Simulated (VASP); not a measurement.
# AlGaP2: single point with r2SCAN

Crystal: AlGaP2.

```xyz
4
Lattice="3.8679 0.0000 0.0000 0.0000 3.8679 0.0000 0.0000 0.0000 5.7420" Properties=species:S:1:pos:R:3 pbc="T T T"
Al    0.0000    0.0000    0.0000
P     0.0000    1.9339    1.4356
P     1.9339    0.0000    4.3064
Ga    1.9339    1.9339    2.8710
```

The cell was built by a generator and needn't be a form met in nature.

The cell isn't the ideal one: uniaxial_z strain +5.2%.

| Quantity | Value |
| --- | --- |
| Program | VASP 6.6.1 |
| Task | single point |
| Functional | r2SCAN |
| Potentials or basis | VASP PAW PBE potentials, release 64 (Al, P, Ga_d) |
| Cutoff | 520 eV |
| k mesh | 6 × 6 × 6 |
| Occupations | gaussian, width 0.01 eV |
| Spin | no spin polarisation |

```
Pressure               : -4.2 GPa
Largest force          : 0.023 eV/Å
Band gap on the k mesh : 1.72 eV, indirect (least direct gap 2.15 eV)
```

Forces on the atoms (eV/Å):
```
Al   0.000  0.000  0.000
P    0.000  0.000 -0.023
P    0.000  0.000  0.023
Ga   0.000  0.000  0.000
```

Stress tensor (GPa, compression positive):
```
-2.83  0.00  0.00
 0.00 -2.83  0.00
 0.00  0.00 -7.04
```

Levels at points of the mesh, in eV from the valence-band top:
| k point | band 9 | band 10 | band 11 | band 12 | band 13 | band 14 | band 15 | band 16 | band 17 | band 18 |
| --- | --- | --- | --- | --- | --- | --- | --- | --- | --- | --- |
| (0.00, 0.00, 0.00) | -2.19 | -2.19 | -0.31 | 0.00 | 0.00 | 2.15 | 2.17 | 3.14 | 4.43 | 4.43 |
| (0.50, 0.00, 0.00) | -4.59 | -3.25 | -3.23 | -0.89 | -0.84 | 3.79 | 4.09 | 5.71 | 6.21 | 6.27 |
| (0.50, 0.50, 0.00) | -5.40 | -2.55 | -2.52 | -2.52 | -2.51 | 1.72 | 1.83 | 1.83 | 2.78 | 10.79 |
| (0.00, 0.00, 0.50) | -3.19 | -1.47 | -1.47 | -1.22 | -1.22 | 2.77 | 3.16 | 4.09 | 4.26 | 6.83 |
| (0.50, 0.00, 0.50) | -5.76 | -1.24 | -1.19 | -0.85 | -0.75 | 1.80 | 2.87 | 4.75 | 5.03 | 5.09 |
| (0.50, 0.50, 0.50) | -5.14 | -3.43 | -3.24 | -3.07 | -3.07 | 4.45 | 4.45 | 4.84 | 5.55 | 5.81 |

Run time: 2.5 min on 1 thread of Intel(R) Xeon(R) 6975P-C (Granite Rapids), with other jobs on the host, peak memory 0.25 GiB.

Caveat: the PAW data sets were made with another functional, which shifts forces and pressure a little. A k mesh can miss the band edges.
